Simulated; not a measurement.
La3InN: energy above given cell and pressure as volume ratio varies

Results calculated with an electronic-structure code, not measured. Plane-wave density functional theory, PAW datasets, Gaussian smearing 0.05 eV: equation of state, the given cell scaled in volume with shape and atoms relaxed at each volume.

The cell before it is scaled or strained (space group Pm-3m, No. 221):
```
cell vectors (Å)
   5.1402     0.0000     0.0000
   0.0000     5.1402     0.0000
   0.0000     0.0000     5.1402
atoms (fractions of the cell vectors)
La  0.00000  0.50000  0.50000
La  0.50000  0.00000  0.50000
La  0.50000  0.50000  0.00000
In  0.00000  0.00000  0.00000
N   0.50000  0.50000  0.50000
```

Settings of every row: paw set soft_2; functional r2SCAN; spin treatment none; moment partition spheres; spin axis none; wave cutoff 500 eV; k mesh 6x6x6; symmetry use detected.

Atom hubbard u: 0 on all atoms.

| row | volume ratio | V (Å³/atom) | energy above given cell (meV per atom) | pressure (GPa) |
| --- | --- | --- | --- | --- |
| 1 | 0.96 | 26.076 | 10.04 | 3.071 |
| 2 | 0.98 | 26.619 | 2.43 | 1.453 |
| 3 | 1 | 27.162 | 0 | 0 |
| 4 | 1.02 | 27.706 | 2.22 | -1.309 |
| 5 | 1.04 | 28.249 | ? | ? |
| 6 | 1.07 | 29.064 | 25.52 | -4.102 |

Question: what energy above given cell and pressure should row 5 give?

Worked fit of energy above given cell. Take u = (V_r/V)^(2/3) − 1 with V_r = 27.162 Å³ an atom, which is twice the finite (Eulerian) strain; such expansions in the strain, on which the Birch-Murnaghan equation of state is built, carry the rest volume and the bulk modulus. The shown rows have u = 0.02758, 0.01355, 0, -0.01313, -0.04412. Least squares give energy above given cell = −0.012 + 1.77 × u + 13155.2 × u² meV per atom; a straight line predicts inner rows, each left out in turn, worse (root mean square 8.2 against 0.018 meV per atom). The rows lie off it by 0.00, 0.00, 0.01, -0.01, 0.00. Its lowest point lies at u = -0.0001, or V = 27.16 Å³ an atom, and the curvature there gives the bulk modulus with shape and atoms relaxed, B = (4/9)(1 + u)² E″(u)/V = 69 GPa. The withheld row has u = -0.02582, so the fit gives −0.012 + 1.77 × (-0.02582) + 13155.2 × (-0.02582)² = 8.71 meV per atom.

The calculation gave 8.66 meV per atom. The fit lies 0.05 meV per atom (0.2 % of the column's range) above it; its largest miss of a shown row is 0.01 meV per atom.

Worked fit of pressure. Take u = (V_r/V)^(2/3) − 1 with V_r = 27.162 Å³ an atom, which is twice the finite (Eulerian) strain; such expansions in the strain, on which the Birch-Murnaghan equation of state is built, carry the rest volume and the bulk modulus. The shown rows have u = 0.02758, 0.01355, 0, -0.01313, -0.04412. Least squares give pressure = 0.0047 + 104.083 × u + 250.45 × u² GPa; a straight line predicts inner rows, each left out in turn, worse (root mean square 0.15 against 0.013 GPa). The rows lie off it by 0.005, -0.008, -0.005, 0.010, -0.002 (root mean square 0.0066 GPa). The pressure vanishes at u = -0.0000, or V = 27.16 Å³ an atom, and there the bulk modulus with shape and atoms relaxed is B = −V dP/dV = (2/3)(1 + u) dP/du = 69.4 GPa. The withheld row has u = -0.02582, so the fit gives 0.0047 + 104.083 × (-0.02582) + 250.45 × (-0.02582)² = -2.516 GPa.

The calculation gave -2.503 GPa. The fit lies 0.013 GPa (0.18 % of the column's range) below it; its largest miss of a shown row is 0.010 GPa.

Run times: 6 of the runs behind this (r2SCAN single point; inputs of 5 atoms) took 4.5 to 23 s of wall time each (median 4.8 s), on 4 threads of Arm Neoverse V1. Launch command: `dft run input.yaml --threads 4 --pin off --max-ram 8192MiB --backend cpu --events-out ev --progress --plain --runs-dir out`. The hosts were shared, and the program was a development build.
